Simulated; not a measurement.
Method: DFT PBE, scalar-relativistic, plane waves, PAW. All cells share a 420 eV cutoff and Γ-centred k meshes spaced about 0.3 Å⁻¹ or finer (0.25 for metals, 2π included). No spin polarisation.

Temperature and zero-point effects are left out.

Two forms of Zn2Pb3 were relaxed alike.

A.

```xyz
10
Lattice="6.7914 0.0000 0.0000 0.0000 6.7914 0.0000 0.0000 0.0000 6.7914" Properties=species:S:1:pos:R:3 pbc="T T T"
Zn    1.6978    1.6978    1.6978
Zn    1.6978    5.0935    5.0935
Zn    5.0935    5.0935    1.6978
Zn    5.0935    1.6978    5.0935
Pb    0.0000    3.3957    3.3957
Pb    0.0000    3.3957    0.0000
Pb    3.3957    0.0000    3.3957
Pb    0.0000    0.0000    3.3957
Pb    3.3957    0.0000    0.0000
Pb    3.3957    3.3957    0.0000
```

B.

```xyz
5
Lattice="3.0583 -4.6116 0.0000 3.0583 4.6116 0.0000 0.0000 0.0000 5.1499" Properties=species:S:1:pos:R:3 pbc="T T T"
Zn    3.0583    0.0000    3.8842
Zn    3.0583    0.0000    1.2656
Pb    3.0583   -2.7473    2.5749
Pb    3.0583    2.7473    2.5749
Pb    0.0000    0.0000    0.0000
```

Question: Which would you expect to be lower, and how large is the difference?

Answer: B is lower, by 57 meV/atom. A has space group Pn-3m (No. 224), 31.3 Å³/atom and no gap on its mesh; B has space group Cmmm (No. 65), 29.1 Å³/atom and no gap. Counting all near atoms (those within 1.25 times the shortest distance at each site; a plus sign parts nearer from farther groups; a slash parts the counts of unlike sites), A has Zn 6, Pb 4+4 and B has Zn 2+2, Pb 6+1/8. The denser one is the lower, and pressure would at first widen the difference. Even the lower one lies +0.22 eV/atom against the reference forms of the elements (uncorrected), so neither is stable at this level. Both come from trial cells of a structure search, whose lowest cell (P-3m1, 27.5 Å³/atom) lies 80 meV/atom below the lower of the two.

These runs have no spin–orbit coupling, which can matter for Pb. Cells relaxed within their symmetry can be saddle points. Some candidate types were left out of the draw beforehand, so a known form may be missing.

Cost: 3 of the runs behind this (PBE cell relaxation; inputs of 5 to 10 atoms) took 37 s to 2.3 min of wall time each, on one thread of Intel Xeon Platinum 8375C (Ice Lake). Launch command: `dft run input.yaml --threads 1 --pin off --max-ram 2560MiB --backend cpu --events-out ev --progress --plain --runs-dir out`. The hosts were shared, and the program was a development build.
